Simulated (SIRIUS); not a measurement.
# ZrS2 (P-6m2) in SIRIUS: reference runs

Reference runs on ZrS2: the cell as given and a disturbed copy.

All numbers are computed with SIRIUS 7.10.0; they aren't measurements. Logs are shortened: lines on timing, memory, paths and dates and some standing lists are left out, and cuts for length are marked. The log counts tension as positive stress, the text compression.

### 1 Starting point

The structure is hexagonal, space group P-6m2 (No. 187). The conventional cell has a = 4.275 Å, b = 4.275 Å, c = 3.609 Å, α = 90.00°, β = 90.00°, γ = 120.00°. Zr (site symmetry -6m2) has 3 S at 2.47 Å as nearest neighbours. S (site symmetry -6m2) has 3 Zr at 2.47 Å as nearest neighbours. S (site symmetry -6m2) is surrounded by 6 S at 3.06 Å and 6 Zr at 3.06 Å.

The cell was built by a generator and needn't be a form met in nature.

### 2 Single point, PBE

Contents of sirius.json:

```json
{
  "control": {
    "processing_unit": "cpu",
    "verbosity": 2,
    "num_bands_to_print": 20,
    "print_forces": true,
    "print_stress": true
  },
  "parameters": {
    "electronic_structure_method": "pseudopotential",
    "xc_functionals": ["XC_GGA_X_PBE", "XC_GGA_C_PBE"],
    "gk_cutoff": 8.2,
    "pw_cutoff": 16.4,
    "ngridk": [7, 7, 7],
    "shiftk": [0, 0, 0],
    "smearing": "fermi_dirac",
    "smearing_width": 0.0018374661,
    "num_bands": 20,
    "num_mag_dims": 0,
    "num_dft_iter": 100,
    "energy_tol": 1e-08,
    "density_tol": 1e-06
  },
  "iterative_solver": {
    "type": "davidson",
    "min_tolerance": 1e-09,
    "tolerance_scale": [0.1, 0.25]
  },
  "mixer": {
    "type": "anderson",
    "beta": 0.7,
    "max_history": 8
  },
  "settings": {
    "tol_ne": 1e-10,
    "pseudo_grid_cutoff": 6.5
  },
  "unit_cell": {
    "lattice_vectors": [
      [8.079335073225, 0.0, 0.0],
      [-4.039667536613, 6.996918846301, 0.0],
      [0.0, 0.0, 6.820021583774]
    ],
    "atom_coordinate_units": "lattice",
    "atom_types": ["Zr", "S"],
    "atom_files": {
      "Zr": "Zr.json",
      "S": "S.json"
    },
    "atoms": {
      "Zr": [
        [0.66667, 0.33333, 0.5]
      ],
      "S": [
        [0.0, 0.0, 0.5],
        [0.33333, 0.66667, 0.0]
      ]
    }
  }
}
```

Potentials or basis: PseudoDojo 0.4.1 PBE standard (scalar relativistic).

Launch:

```bash
upf_to_json Zr.upf
upf_to_json S.upf
OMP_NUM_THREADS=1 sirius.scf --input=sirius.json --output=out.json --task=0
```

The program printed:

```text
[info] SIRIUS version : 7.10.0
[info] number of MPI ranks           : 1
[info] MPI grid                      : 1 1
[info] maximum number of OMP threads : 1
[fft] FFT context for density and potential
[fft] =====================================
[fft]   comm size                             : 1
[fft]   plane wave cutoff                     : 16.4
[fft]   grid size                             : 45 45 40   total : 81000
[fft]   grid limits                           : -22 22   -22 22   -19 20
[fft]   number of G-vectors within the cutoff : 14370
[fft]   local number of G-vectors             : 14370
[fft]   number of G-shells                    : 3958
[fft] FFT context for coarse grid
[fft] =====================================
[fft]   comm size                             : 1
[fft]   plane wave cutoff                     : 16.4
[fft]   grid size                             : 45 45 40   total : 81000
[fft]   grid limits                           : -22 22   -22 22   -19 20
[fft]   number of G-vectors within the cutoff : 14370
[fft]   local number of G-vectors             : 14370
[fft]   number of G-shells                    : 3958
[unit cell] lattice vectors
[unit cell]   a1 :       8.0793350732      0.0000000000      0.0000000000
[unit cell]   a2 :      -4.0396675366      6.9969188463      0.0000000000
[unit cell]   a3 :       0.0000000000      0.0000000000      6.8200215838
[unit cell] reciprocal lattice vectors
[unit cell]   b1 :       0.7776859420      0.4489965830     -0.0000000000
[unit cell]   b2 :       0.0000000000      0.8979931660      0.0000000000
[unit cell]   b3 :       0.0000000000     -0.0000000000      0.9212852525
[unit cell] unit cell volume :       385.53890169 [a.u.^3]
[unit cell] 1/sqrt(omega)    :         0.05092909
[unit cell] MT volume        :         0.00000000 ( 0.00%)
[unit cell] IT volume        :       385.53890169 (100.00%)
[unit cell] number of atom types : 2
[unit cell] type id : 0 symbol : Zr mt_radius :  16.210000 num_atoms : 1
[unit cell] type id : 1 symbol :  S mt_radius :  11.450000 num_atoms : 2
[unit cell] total number of atoms : 3
[unit cell] number of symmetry classes : 3
[unit cell] number of PAW atoms : 0
[unit cell] atom id  type id  class id             position                      vector_field
[unit cell] ------------------------------------------------------------------------------------------
[unit cell]      0        0        0      0.66667   0.33333   0.50000      0.00000   0.00000   0.00000
[unit cell]      1        1        1      0.00000   0.00000   0.50000      0.00000   0.00000   0.00000
[unit cell]      2        1        2      0.33333   0.66667   0.00000      0.00000   0.00000   0.00000
[unit cell] atom id         position (Cartesian, a.u.)
[unit cell] ---------------------------------------------
[unit cell]      0       4.039708    2.332283    3.410011
[unit cell]      1       0.000000    0.000000    3.410011
[unit cell]      2      -0.000040    4.664636    0.000000
[unit cell] class id : 0 atom id : 0
[unit cell] class id : 1 atom id : 1
[unit cell] class id : 2 atom id : 2
[unit cell] minimum bond length:     4.664561
[unit cell] total number of pseudo wave-functions: 18
[sym] space group number   : 6
[sym] international symbol : Pm
[sym] Hall symbol          : P -2y
[sym] space group transformation matrix :
[sym]   1.0000  0.0000  0.0000
[sym]   0.0000  0.0000 -1.0000
[sym]   0.0000  1.0000  0.0000
[sym] space group origin shift :
[sym]   0.0000  0.0000  0.0000
[sym] number of space group operations  : 2
[sym] number of magnetic group operations : 2
[sym] metric tensor error: 0.0000e+00
[sym] rotation matrix error: 3.9481e-17
[sym] symmetry operations
[... 254 lines left out ...]
[find] Total energy                   :     -72.80557090 (Ha),    -145.61114179 (Ry)
[find] Free energy (E-TS)             :     -72.80571811 (Ha),    -145.61143623 (Ry)
[find] band gap (eV)                  :       0.21679799
[find] Efermi                         :       0.38992012
[find] iteration : 8, RMS : 1.438875506989e-06, energy difference : -3.151197347506e-08
[find] Hartree energy of density residual : 7.355935518768e-10
[find] | SCF iteration   9 out of 100|
[diagonalize] iterative solver tolerance (occupied, empty): 1.27526e-08 1.27526e-08
[diagonalize] average number of iterations: 3.92
[find] Total energy                   :     -72.80557089 (Ha),    -145.61114178 (Ry)
[find] Free energy (E-TS)             :     -72.80571812 (Ha),    -145.61143625 (Ry)
[find] band gap (eV)                  :       0.21678761
[find] Efermi                         :       0.38991803
[find] iteration : 9, RMS : 4.928197787564e-07, energy difference : 4.032187916891e-09
[find] Hartree energy of density residual : 1.421982781673e-10
[find] bands are converged : false
[find] iterative solver converged : false
[find] +------------------------------+
[find] | SCF iteration  10 out of 100|
[find] +------------------------------+
[diagonalize] iterative solver tolerance (occupied, empty): 3.18815e-09 3.18815e-09
[diagonalize] average number of iterations: 3.64
[diagonalize] Lowest band energies
[diagonalize] ik:    0   -1.436493   -0.627864   -0.627864   -0.626418   -0.142190   -0.013116    0.196186    0.196187    0.282583    0.346423    0.346429    0.353208    0.420713    0.451031    0.451032    0.555241    0.580596    0.580603    0.680298    0.705100
[diagonalize] ik:    1   -1.436473   -0.628486   -0.627984   -0.626380   -0.135544   -0.021416    0.201322    0.206892    0.281738    0.315611    0.343524    0.373896    0.409391    0.448138    0.461358    0.552741    0.572039    0.578535    0.662308    0.697614
[diagonalize] ik:    2   -1.436428   -0.629867   -0.628252   -0.626294   -0.117767   -0.040524    0.214124    0.225092    0.281481    0.283044    0.336644    0.383027    0.400192    0.442071    0.492786    0.503860    0.546629    0.584803    0.689860    0.705796
[diagonalize] ik:    3   -1.436391   -0.630961   -0.628466   -0.626225   -0.095663   -0.061684    0.221144    0.226161    0.283252    0.285431    0.330360    0.362596    0.423875    0.437574    0.453847    0.523875    0.526767    0.598096    0.696182    0.722461
[diagonalize] ik:    4   -1.436473   -0.628486   -0.627983   -0.626380   -0.135544   -0.021416    0.201322    0.206892    0.281738    0.315611    0.343524    0.373896    0.409391    0.448138    0.461358    0.552741    0.572040    0.578535    0.662308    0.697614
[diagonalize] ...
[diagonalize] ik:   95   -1.436036   -0.631478   -0.629950   -0.628610   -0.067747   -0.057239    0.182318    0.193333    0.233999    0.278813    0.324061    0.382230    0.438105    0.475240    0.510821    0.514186    0.519159    0.612852    0.672495    0.735702
[diagonalize] ik:   96   -1.436041   -0.631495   -0.630194   -0.628213   -0.068698   -0.057591    0.179712    0.191313    0.249581    0.278118    0.321821    0.369665    0.454492    0.466688    0.505159    0.510566    0.520002    0.614709    0.655794    0.754188
[diagonalize] ik:   97   -1.436050   -0.631532   -0.630182   -0.627884   -0.071665   -0.057366    0.174927    0.199515    0.256937    0.279062    0.322931    0.359613    0.451956    0.484696    0.494754    0.497470    0.519371    0.608391    0.655503    0.740356
[diagonalize] ik:   98   -1.436058   -0.631562   -0.629753   -0.628046   -0.074461   -0.056587    0.179464    0.201362    0.249888    0.279575    0.329125    0.356158    0.461679    0.477062    0.488352    0.504537    0.516408    0.599325    0.667604    0.744667
[diagonalize] ik:   99   -1.436058   -0.631562   -0.629753   -0.628046   -0.074462   -0.056587    0.179465    0.201363    0.249888    0.279576    0.329125    0.356156    0.461678    0.477063    0.488352    0.504535    0.516409    0.599326    0.667604    0.744669
[find] Charges and magnetic moments
[find] --------------------------------------------------------------------------------
[find] total charge          : 24.000000
[find] Energy
[find] --------------------------------------------------------------------------------
[find] valence_eval_sum               :      -3.63511940
[find] <rho|V^{XC}>                   :     -14.38756813
[find] <rho|E^{XC}>                   :     -16.37963353
[find] <mag|B^{XC}>                   :       0.00000000
[find] <rho|V^{H}>                    :      19.73751794
[find] one-electron contribution      :      -8.98506921 (Ha),     -17.97013842 (Ry)
[find] hartree contribution           :       9.86875897
[find] xc contribution                :     -16.37963353
[find] ewald contribution             :     -57.30962026
[find] PAW contribution               :       0.00000000
[find] smearing (-TS)                 :      -0.00014723
[find] SCF correction                 :      -0.00000687
[find] Total energy                   :     -72.80557090 (Ha),    -145.61114180 (Ry)
[find] Free energy (E-TS)             :     -72.80571813 (Ha),    -145.61143625 (Ry)
[find] band gap (eV)                  :       0.21678884
[find] Efermi                         :       0.38991773
[find] iteration : 10, RMS : 2.145896841933e-07, energy difference : -7.108241106835e-09
[find] Hartree energy of density residual : 1.725909191444e-11
[find] bands are converged : true
[find] iterative solver converged : true
[find] converged after 11 SCF iterations!
[find] Charges and magnetic moments
[find] --------------------------------------------------------------------------------
[find] total charge          : 24.000000
[find] Energy
[find] --------------------------------------------------------------------------------
[find] valence_eval_sum               :      -3.63511940
[find] <rho|V^{XC}>                   :     -14.38756813
[find] <rho|E^{XC}>                   :     -16.37963353
[find] <mag|B^{XC}>                   :       0.00000000
[find] <rho|V^{H}>                    :      19.73751794
[find] one-electron contribution      :      -8.98506921 (Ha),     -17.97013842 (Ry)
[find] hartree contribution           :       9.86875897
[find] xc contribution                :     -16.37963353
[find] ewald contribution             :     -57.30962026
[find] PAW contribution               :       0.00000000
[find] smearing (-TS)                 :      -0.00014723
[find] SCF correction                 :      -0.00000687
[find] Total energy                   :     -72.80557090 (Ha),    -145.61114180 (Ry)
[find] Free energy (E-TS)             :     -72.80571813 (Ha),    -145.61143625 (Ry)
[find] band gap (eV)                  :       0.21678884
[find] Efermi                         :       0.38991773
[ground_state] === stress tensor components [kbar] ===
[ground_state] === stress_kin ===
[ground_state] -11192.408611    0.013872    0.000000
[ground_state]     0.013872-11192.390739    0.000000
[ground_state]     0.000000    0.000000-11310.044773
[ground_state] === stress_har ===
[ground_state] -3343.985567    0.000803    0.000000
[ground_state]     0.000803-3343.978611    0.000000
[ground_state]     0.000000    0.000000 -843.023585
[ground_state] === stress_ewald ===
[ground_state] 12636.356580    0.035489    0.000000
[ground_state]     0.03548912636.413982    0.000000
[ground_state]     0.000000    0.00000018461.000848
[ground_state] === stress_vloc ===
[ground_state]  7410.898606   -0.038293    0.000000
[ground_state]    -0.038293 7410.831934    0.000000
[ground_state]     0.000000    0.000000 -816.929886
[ground_state] === stress_xc ===
[ground_state] -1411.148368    0.000341    0.000000
[ground_state]     0.000341-1411.147910    0.000000
[ground_state]     0.000000    0.000000-1393.785468
[ground_state] === stress_core ===
[ground_state]  4698.707362   -0.000104    0.000000
[ground_state]    -0.000104 4698.707247    0.000000
[ground_state]     0.000000    0.000000 4699.775672
[ground_state] === stress_nonloc ===
[ground_state] -8797.145013    0.000445    0.000000
[ground_state]     0.000445-8797.144547    0.000000
[ground_state]     0.000000    0.000000-8799.821570
[ground_state] === stress_us_nl ===
[ground_state] -8797.145013    0.000445    0.000000
[ground_state]     0.000445-8797.144547    0.000000
[ground_state]     0.000000    0.000000-8799.821570
[ground_state] === stress_total ===
[ground_state]     1.274988    0.012554    0.000000
[ground_state]     0.012554    1.291357    0.000000
[ground_state]     0.000000    0.000000   -2.828762
[ground_state] ==== total Forces in Ha/bohr =====
[ground_state] atom:    0, force:      -0.0000031     -0.0000014      0.0000000
[ground_state] atom:    1, force:       0.0000008      0.0000006      0.0000000
[ground_state] atom:    2, force:       0.0000028     -0.0000022      0.0000000
[ground_state] ==== ultrasoft contribution from Qij =====
[ground_state] atom:    0, force:       0.0000000      0.0000000      0.0000000
[ground_state] atom:    1, force:       0.0000000      0.0000000      0.0000000
[ground_state] atom:    2, force:       0.0000000      0.0000000      0.0000000
[ground_state] ==== non-local contribution from Beta-projector =====
[ground_state] atom:    0, force:       0.0000028     -0.0000030      0.0000000
[ground_state] atom:    1, force:       0.0000036     -0.0000017      0.0000000
[ground_state] atom:    2, force:      -0.0000034      0.0000016      0.0000000
[ground_state] ==== contribution from local potential =====
[ground_state] atom:    0, force:       0.0001203     -0.0000731      0.0000000
[ground_state] atom:    1, force:      -0.0000517      0.0000361      0.0000000
[ground_state] atom:    2, force:      -0.0000710      0.0000385      0.0000000
[ground_state] ==== contribution from core density =====
[ground_state] atom:    0, force:      -0.0000005      0.0000003      0.0000000
[ground_state] atom:    1, force:      -0.0000003      0.0000002      0.0000000
[ground_state] atom:    2, force:       0.0000001     -0.0000001      0.0000000
[ground_state] ==== Ewald forces from ions =====
[ground_state] atom:    0, force:      -0.0001266      0.0000772      0.0000000
[ground_state] atom:    1, force:       0.0000504     -0.0000357      0.0000000
[ground_state] atom:    2, force:       0.0000762     -0.0000415      0.0000000
[~DFT_ground_state] local op. applied: 58138
[~DFT_ground_state] evp. work count: 11819.3
[~DFT_ground_state] number of iterative solver steps: 5215
```

Run time: 2.5 min. Hardware: 1 thread of Arm Neoverse V2, shared host; peak memory 0.93 GiB.

Results:

- Free energy: -1981.1445 eV
- Pressure: 0.0 GPa
- Band gap on the k mesh: 0.22 eV

Caveat: an odd mesh through Γ misses points on the zone boundary, where band edges often lie.

### 3 Single point, PBE (atoms moved at random, drawn with an rms of 0.05 Å)

Edit sirius.json of step 2 so:

```diff
@@ -51,7 +51,7 @@
       "Zr": [
-        [0.66667, 0.33333, 0.5]
+        [0.653418, 0.327844, 0.503926]
       ],
       "S": [
-        [0.0, 0.0, 0.5],
-        [0.33333, 0.66667, 0.0]
+        [-0.001179, -0.003524, 0.499124],
+        [0.331205, 0.657487, 0.017401]
       ]
```

Potentials or basis: PseudoDojo 0.4.1 PBE standard (scalar relativistic).

Launch:

```bash
upf_to_json Zr.upf
upf_to_json S.upf
OMP_NUM_THREADS=1 sirius.scf --input=sirius.json --output=out.json --task=0
```

The program printed:

```text
[info] SIRIUS version : 7.10.0
[info] number of MPI ranks           : 1
[info] MPI grid                      : 1 1
[info] maximum number of OMP threads : 1
[fft] FFT context for density and potential
[fft] =====================================
[fft]   comm size                             : 1
[fft]   plane wave cutoff                     : 16.4
[fft]   grid size                             : 45 45 40   total : 81000
[fft]   grid limits                           : -22 22   -22 22   -19 20
[fft]   number of G-vectors within the cutoff : 14370
[fft]   local number of G-vectors             : 14370
[fft]   number of G-shells                    : 3958
[fft] FFT context for coarse grid
[fft] =====================================
[... 422 lines left out ...]
[ground_state] === stress_total ===
[ground_state]    -1.574833  -21.692663   -0.783107
[ground_state]   -21.692663   -0.938353    0.172865
[ground_state]    -0.783107    0.172865   -3.702724
[ground_state] ==== total Forces in Ha/bohr =====
[ground_state] atom:    0, force:       0.0098201      0.0021315      0.0010899
[ground_state] atom:    1, force:      -0.0097780     -0.0037873      0.0007095
[ground_state] atom:    2, force:      -0.0000446      0.0016573     -0.0017986
[ground_state] ==== ultrasoft contribution from Qij =====
[ground_state] atom:    0, force:       0.0000000      0.0000000      0.0000000
[ground_state] atom:    1, force:       0.0000000      0.0000000      0.0000000
[ground_state] atom:    2, force:       0.0000000      0.0000000      0.0000000
[ground_state] ==== non-local contribution from Beta-projector =====
[ground_state] atom:    0, force:      -0.0042846     -0.0000267     -0.0044834
[ground_state] atom:    1, force:      -0.0124659     -0.0032254      0.0039143
[ground_state] atom:    2, force:       0.0074550     -0.0003827     -0.0060480
[ground_state] ==== contribution from local potential =====
[ground_state] atom:    0, force:      -0.2155141     -0.0038021     -0.1018279
[ground_state] atom:    1, force:       0.1440463      0.0433532     -0.0254800
[ground_state] atom:    2, force:       0.0792861     -0.0361472      0.1331159
[ground_state] ==== contribution from core density =====
[ground_state] atom:    0, force:       0.0009547      0.0000309      0.0006060
[ground_state] atom:    1, force:       0.0008244      0.0001981     -0.0001705
[ground_state] atom:    2, force:      -0.0003024      0.0000026      0.0003734
[ground_state] ==== Ewald forces from ions =====
[ground_state] atom:    0, force:       0.2286676      0.0059284      0.1067945
[ground_state] atom:    1, force:      -0.1421828     -0.0441130      0.0224449
[ground_state] atom:    2, force:      -0.0864848      0.0381846     -0.1292393
[~DFT_ground_state] local op. applied: 100518
[~DFT_ground_state] evp. work count: 20350.2
[~DFT_ground_state] number of iterative solver steps: 9283
```

It took 4.5 min on 1 thread of Arm Neoverse V2, shared host; peak memory 1.4 GiB.

Results:

* Free energy: -1981.1287 eV
* Pressure: 0.2 GPa
* Largest force: 0.540 eV/Å
* Band gap on the k mesh: 0.08 eV

Forces on the atoms (eV/Å):
```
Zr   0.505  0.110  0.056
S   -0.503 -0.195  0.036
S   -0.002  0.085 -0.092
```

Stress tensor (GPa, compression positive):
```
 0.16  2.17  0.08
 2.17  0.09 -0.02
 0.08 -0.02  0.37
```

Caveat: an odd mesh through Γ misses points on the zone boundary, where band edges often lie.
